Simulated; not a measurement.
An ordered 8-atom cell of In3BAs4 on the zincblende lattice (P-4m2) was put through the program (plane waves). The geometry is the r2SCAN minimum.

Structure:
```xyz
8
Lattice="4.0373 0.0000 0.0000 0.0000 4.0373 0.0000 0.0000 0.0000 11.9833" Properties=species:S:1:pos:R:3 pbc="T T T"
B     0.0000    0.0000    0.0000
As    0.0000    2.0186    1.0768
In    2.0186    2.0186    2.7321
As    2.0186    0.0000    4.3600
In    0.0000    0.0000    5.9917
As    0.0000    2.0186    7.6233
In    2.0186    2.0186    9.2512
As    2.0186    0.0000   10.9065
```

The output, standing remarks left out:
```
scf.n_extra_bands = 6 over 51 filled bands (N_el = 102.0): the run solves 57 bands
Pseudopotential: B, paw, valence charge 3, recommended cutoff 420 eV
Pseudopotential: As, paw, valence charge 15, recommended cutoff 420 eV
Pseudopotential: In, paw, valence charge 13, recommended cutoff 420 eV
Crystal: 8 atoms, lattice volume = 195.321 Å³
Basis set: ecut = 420 eV, 3825 PW (Γ)
Bands: 57, of which v1, the nominal top of the filled ones, is band 51 counted from 1 (50 counted from 0)
Symmetry: 8 space group operations
Space group: P-4m2 (ITA 115)
k-points: 20 of 72
preconditioner: auto → LDOS  [σ=0.020 eV  ℏωp=20.9 eV  β→1.0]
Free energy (F): -36373.521655 eV
Internal energy: -36373.520020 eV  (E = F + TS)
E sigma→0 (E₀):  -36373.520837 eV
Entropy (-TS):   -0.001635 eV (-0.204 meV/atom)
Fermi energy:    8.420546 eV
--- Per-component energies (eV) ---
  E_band       = -1162.890594
  E_kinetic    = 1185.493137
  E_local      = -11541.215855
  E_nonlocal   = -1567.973728
  E_hartree    = 5699.888782
  E_xc         = -992.909667
  E_vxc        = -650.707343
  E_paw        = -19886.219266
  E_vpaw       = 11.737321
  E_ewald      = -9270.583532
  E_smearing   = -0.001635
--- Forces (eV/Å), atoms counted from 1 ---
  atom   1  B       0.00000      0.00000      0.00000
  atom   2  As      0.00000      0.00000    -0.23483
  atom   3  In      0.00000      0.00000    -0.01358
  atom   4  As      0.00000      0.00000    -0.00648
  atom   5  In      0.00000      0.00000      0.00000
  atom   6  As      0.00000      0.00000      0.00648
  atom   7  In      0.00000      0.00000      0.01358
  atom   8  As      0.00000      0.00000      0.23483
--- Stress (GPa, compression-positive) ---
        1.902782       0.000000       0.000000
        0.000000       1.902782       0.000000
        0.000000       0.000000       2.146126
  P = ⅓ Tr σ = 1.9839 GPa (19.839 kbar)
--- Band table (eV; the first three rows and the last of 20) ---
  k-point 0: bands = […, 6.7570, 7.2569, 7.2569, 7.7838, 8.0574, 8.4972, 8.4972, 9.0223, 9.5276, 10.4965, …]
  k-point 1: bands = […, 6.5893, 6.5893, 7.6931, 7.6931, 8.1462, 8.1462, 8.8716, 8.9778, 10.1483, 10.5483, …]
  k-point 2: bands = […, 6.5067, 6.7021, 6.8980, 7.3638, 7.5268, 8.3846, 8.9106, 9.8324, 10.3551, 10.8605, …]
  k-point 19: bands = […, 5.0974, 5.0974, 5.3359, 5.4391, 5.4391, 5.6319, 10.3870, 10.3870, 10.5695, 10.6332, …]
```

Task: Write the input file that gave this output, leaving the band path aside.

Result:
```yaml
crystal:
  # lattice and atoms as above
kpoints:
  mp_grid: { grid: [6, 6, 2] }
hamiltonian:
  xc: pbe
scf:
  occupations: { method: fermi_dirac, width: 0.02 }
  n_extra_bands: 6
output:
  forces: true
  stress: true
  eigenvalues: true
```
The compression on the r2SCAN cell fits PBE, which tends to larger cells. A single point prints forces and stress when the output block asks for them. The lines shown narrow the functional down without fixing it; this is the one that was run. Keys that only write grids to files are left aside. Not every key shows in the log; this is the file that was used, less any keys that only write grids.

With PBE the bands overlap by 0.10 eV (counted from 1, band 51 peaks at Γ and band 52 bottoms out at X): no gap.

Command: `dft run input.yaml --threads 4 --pin off --max-ram 6451MiB --backend cpu --events-out ev --progress --plain --runs-dir out`. Wall time 26 s on 4 threads of Arm Neoverse V1, with other jobs on the host, load about 1.6 per core; peak host memory 0.95 GiB.

Values at 0 K without nuclear motion; spin polarisation is off, and the phase may be a hypothetical one.

No spin-orbit coupling is included; it can move band edges with weight on the heavy atoms by tenths of an eV.

Where bands overlap, v1 and c1 are numbered by the electron count and aren't everywhere filled or empty.

Overlapping bands make a metal at that level, for which these meshes are coarse; small forces, stresses and energy differences are uncertain. A small overlap in a semilocal functional can be an artefact that a hybrid or GW lifts.
